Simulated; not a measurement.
## Redistribution: C3H9N + CH5N → C2H8N2 + C2H6

Species: C3H9N (propylamine) `CCCN`, singlet; CH5N (methylamine) `CN`, singlet; C2H8N2 (ethylenediamine) `NCCN`, singlet; C2H6 (ethane) `CC`, singlet. The partners trade CH3 for NH2; both sit on C, so the bond types are kept.

Shapes, held fixed at every level: PBE0-D4/def2-TZVP. Flexible molecules stand in one conformer, not always the lowest. Programs: an electronic-structure code. Electronic energies: no zero-point or thermal term.

(1) Estimate ΔE of this reaction.

Results:

(1) The highest level, CCSD(T)/CBS estimate, gives ΔE = -8.8 kJ/mol; the levels span -9.8 to -8.7. The column of differences is taken from that level and isn't an error. No measured value is set beside it here. The CBS estimate extrapolates MP2 from def2-TZVPP and def2-QZVPP and adds CCSD(T) − MP2 in the triple-zeta set, cores frozen. Core time is wall time times threads, on shared x86 and Arm servers, and rough.

```csv
level,kind,ΔE (kJ/mol),less CCSD(T)/CBS estimate,core time (sum over the molecules)
HF/def2-TZVPP,Hartree–Fock,-9.4,-0.6,–
r2SCAN-D4/def2-TZVPP,meta-GGA,-9.8,-1.0,37 s
B3LYP-D4/def2-TZVPP,global hybrid,-9.3,-0.5,33 s
PBE0-D4/def2-TZVPP,global hybrid,-8.9,-0.1,23 s
wB97M-V/def2-TZVPP,range-separated hybrid,-9.3,-0.5,78 s
CCSD/def2-TZVPP,coupled cluster or CI,-8.7,+0.1,–
CCSD(T)/CBS estimate,coupled cluster or CI,-8.8,0.0,26 min
```

Run times: 24 of the runs behind this (inputs of 7 to 13 atoms) took 0.65 s to 2.8 min of wall time each (median 3.9 s), on 1 to 4 threads of various Arm Neoverse and Intel Xeon processors (where recorded). Some hosts were shared with other jobs. The program was a development build.
